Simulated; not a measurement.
**Vibrational response of TaH**

Computed with an electronic-structure code, DFT PBE, scalar-relativistic, plane waves, PAW. Cutoff 420 eV, 10×16×16 k-points (Γ-centred), Fermi-Dirac smearing of 0.15 eV. No spin polarisation. Phonons by linear response, acoustic sum rule imposed.

The cell, relaxed at this level:
```yaml
crystal:
  lattice:
    - [4.89543, 0.00000, 0.00000]
    - [0.00000, 1.73552, 2.43075]
    - [0.00000, -1.73552, 2.43075]
  atoms:
    - { symbol: Ta, position: [0.73778, 0.77570, 0.27570] }
    - { symbol: Ta, position: [0.26222, 0.27570, 0.77570] }
    - { symbol: H, position: [0.86914, 0.39331, 0.89331] }
    - { symbol: H, position: [0.13086, 0.89331, 0.39331] }
```

It was reached by relaxing an invented guess, and it needn't be the stable form of this composition. In a metal, frequencies depend on the k mesh and the smearing, soft modes most. Spin–orbit coupling is left out, which matters for heavy elements.

Problem. Is this structure stable against zone-centre distortions?

Solution. Yes, at Γ: no optical mode is imaginary. Strains and other wave vectors aren't tested by this run.

Problem. List the optical modes at Γ (i marks imaginary ones).

Solution.
| frequency (cm⁻¹) | degeneracy |
| --- | --- |
| 109 | 1 |
| 118 | 1 |
| 175 | 1 |
| 996 | 1 |
| 1077 | 1 |
| 1087 | 1 |
| 1112 | 1 |
| 1308 | 1 |
| 1469 | 1 |

Time and hardware: the PBE phonon run behind this took 5.7 min of wall time on one thread of Intel Xeon at 2.7 GHz, with a peak memory of 1.7 GiB. Command: `dft run input.yaml --threads 1 --pin off --max-ram 2560MiB --backend cpu --events-out ev --progress --plain --runs-dir out`. The host was shared, and the program was a development build.
